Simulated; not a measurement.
Method: DFT PBE, scalar-relativistic, plane waves, PAW. Cutoff 420 eV, Γ-centred meshes of about 0.25 Å⁻¹ or finer for metals and 0.3 Å⁻¹ for insulators (2π included), Gaussian smearing. No spin polarisation.

All energies are static (0 K, no zero-point motion).

Two forms of Hf2TaN4 were relaxed alike.

A.

```xyz
7
Lattice="3.2309 -4.3947 0.0000 3.2309 4.3947 0.0000 0.0000 0.0000 3.1509" Properties=species:S:1:pos:R:3 pbc="T T T"
Hf    1.6154   -2.1973    1.5754
Hf    1.6154    2.1973    1.5754
Ta    0.0000    0.0000    0.0000
N     3.2309    2.2564    0.0000
N     3.2309   -2.2564    0.0000
N     1.4008    0.0000    1.5754
N     5.0609    0.0000    1.5754
```

B.

```xyz
14
Lattice="5.5464 0.0000 0.0000 0.0000 9.2886 0.0000 0.0000 0.0000 3.1548" Properties=species:S:1:pos:R:3 pbc="T T T"
Hf    0.4493    3.0176    1.5774
Hf    5.0971    6.2710    1.5774
Hf    3.2225    1.6267    1.5774
Hf    2.3239    7.6619    1.5774
Ta    2.7732    4.6443    0.0000
Ta    0.0000    0.0000    0.0000
N     3.5179    6.5939    0.0000
N     2.0286    2.6947    0.0000
N     1.4080    5.0428    1.5774
N     4.1384    4.2458    1.5774
N     0.7447    7.3390    0.0000
N     4.8018    1.9496    0.0000
N     4.1812    8.8901    1.5774
N     1.3652    0.3985    1.5774
```

Question: Which form is favoured at zero pressure, and by what margin per atom?

Answer: A is lower, by 27 meV/atom. A has space group Cmmm (No. 65), 12.8 Å³/atom and no gap on its mesh; B has space group Pbam (No. 55), 11.6 Å³/atom and no gap. Counting N atoms around Hf and Ta (those within 1.25 times the shortest such distance or 1.15 times the sum of covalent radii; a plus sign parts nearer from farther groups), A has Hf 6, Ta 6 and B has Hf 6+1, Ta 6. The lower one is the more open, so pressure narrows the difference. In A, Hf is surrounded by 6 N at 2.21–2.26 Å, 4 Ta at 3.15 Å and 4 Hf at 3.15–3.23 Å; Ta is surrounded by 6 N at 2.11–2.14 Å, 8 Hf at 3.15 Å and 2 Ta at 3.15 Å; N on a site of symmetry m2m is surrounded by 1 Ta at 2.14 Å and 4 Hf at 2.26 Å; 1 more site not described. In B, Hf is surrounded by 6 N at 2.23–2.26 Å, 1 N at 2.77 Å, 4 Hf at 3.10–3.15 Å, 4 Ta at 3.25–3.43 Å and 1 Hf at 3.38 Å; Ta is surrounded by 6 N at 2.09–2.12 Å, 2 Ta at 3.15 Å, 8 Hf at 3.25–3.43 Å and 2 N at 3.37 Å; N on its first site is surrounded by 1 Ta at 2.09 Å and 4 Hf at 2.25–2.26 Å; 1 more site not described. Both come from trial cells of a structure search, whose lowest cell (C2/m, 12.6 Å³/atom) lies 59 meV/atom below the lower of the two.

The k mesh leaves some 4 meV/atom of noise in the energy of each metallic cell. These runs have no spin–orbit coupling, which can matter for Hf and Ta. Trial moments fell under 0.15 μB along the way in Cmmm and Pbam; another start might hold them. With atoms moved at random, A came back. B had no clear such test and can be a saddle point. Some candidate types were left out of the draw beforehand, so a known form may be missing.

Wall times with 7 to 14 atoms in the input, where recorded: PBE single point (4 runs), 28 s to 2 min each; PBE cell relaxation (3 runs), 2.4 to 14 min each. They ran on one thread of Intel Xeon at 2.7 GHz. Launch command: `dft run input.yaml --threads 1 --pin off --max-ram 2560MiB --backend cpu --events-out ev --progress --plain --runs-dir out`. Each time covers all that its run computed. The hosts were shared with other jobs. The program was a development build.
